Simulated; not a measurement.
# CrCuO2: the cost of one run

Computed with an electronic-structure code (DFT PBE+U (U_eff = 3.7 eV on Cr 3d, 4 eV on Cu 3d), scalar-relativistic, plane waves, PAW, unless a step's input says otherwise).

These runs use a low cutoff (300 eV) and a coarse mesh on purpose, to show what cheap settings give: their numbers aren't properties of the material.

**1. Starting point**

It takes space group P6_3/mmc (No. 194, hexagonal). The conventional cell has a = 2.974 Å, b = 2.974 Å, c = 11.400 Å, α = 90.00°, β = 90.00°, γ = 120.00°. Cr (site symmetry -3m) has 6 O at 1.99 Å as nearest neighbours. Cu (site symmetry -6m2) is surrounded by 2 O at 1.85 Å. O (site symmetry 3m) is surrounded by 1 Cu at 1.85 Å and 3 Cr at 1.99 Å.

Coordinates:

```
CELL_PARAMETERS angstrom
2.97400 0.00000 0.00000
-1.48700 2.57556 0.00000
0.00000 0.00000 11.40000
ATOMIC_POSITIONS crystal
Cr 0.00000 0.00000 0.00000
Cr 0.00000 0.00000 0.50000
Cu 0.33333 0.66667 0.25000
Cu 0.66667 0.33333 0.75000
O 0.33333 0.66667 0.08810
O 0.66667 0.33333 0.58810
O 0.33333 0.66667 0.41190
O 0.66667 0.33333 0.91190
```

Starting moments: Cr 4.00; Cu 1.00 μB.

**2. Seeding the open shells on a coarse mesh**

Contents of input.yaml:

```yaml
crystal:
  lattice:
    - [2.974, 0.0, 0.0]
    - [-1.487, 2.5755595509, 0.0]
    - [0.0, 0.0, 11.4]
  atoms:
    - { symbol: Cr, position: [0.0, 0.0, 0.0], spin: 4.0 }
    - { symbol: Cr, position: [0.0, 0.0, 0.5], spin: 4.0 }
    - { symbol: Cu, position: [0.3333333333, 0.6666666667, 0.25], spin: 1.0 }
    - { symbol: Cu, position: [0.6666666667, 0.3333333333, 0.75], spin: 1.0 }
    - { symbol: O, position: [0.3333333333, 0.6666666667, 0.0881] }
    - { symbol: O, position: [0.6666666667, 0.3333333333, 0.5881] }
    - { symbol: O, position: [0.3333333333, 0.6666666667, 0.4119] }
    - { symbol: O, position: [0.6666666667, 0.3333333333, 0.9119] }
basis:
  ecutwfc: 300
  ecutrho_ratio: 4
kpoints:
  mp_grid: { grid: [5, 5, 2] }
hamiltonian:
  xc: pbe
  hubbard:
    sites:
      - { species: Cr, l: d, u_eff: 3.7 }
      - { species: Cu, l: d, u_eff: 4.0 }
scf:
  occupations: { method: gaussian, width: 0.05 }
output:
  forces: true
  stress: true
  eigenvalues: true
  populations: true
  hubbard: { sites: [{ species: Cr, l: d }, { species: Cu, l: d }] }
magnetization:
  spin_polarized: true
```

On the command line:

```bash
$ dft run input.yaml --threads 2 --pin off --max-ram 5120MiB --backend cpu --events-out ev --progress --plain --runs-dir out
```

What time and memory should one allow on 2 threads of Intel Xeon at 2.70GHz, shared host?

About 7.4 s, with a peak of 0.45 GiB.
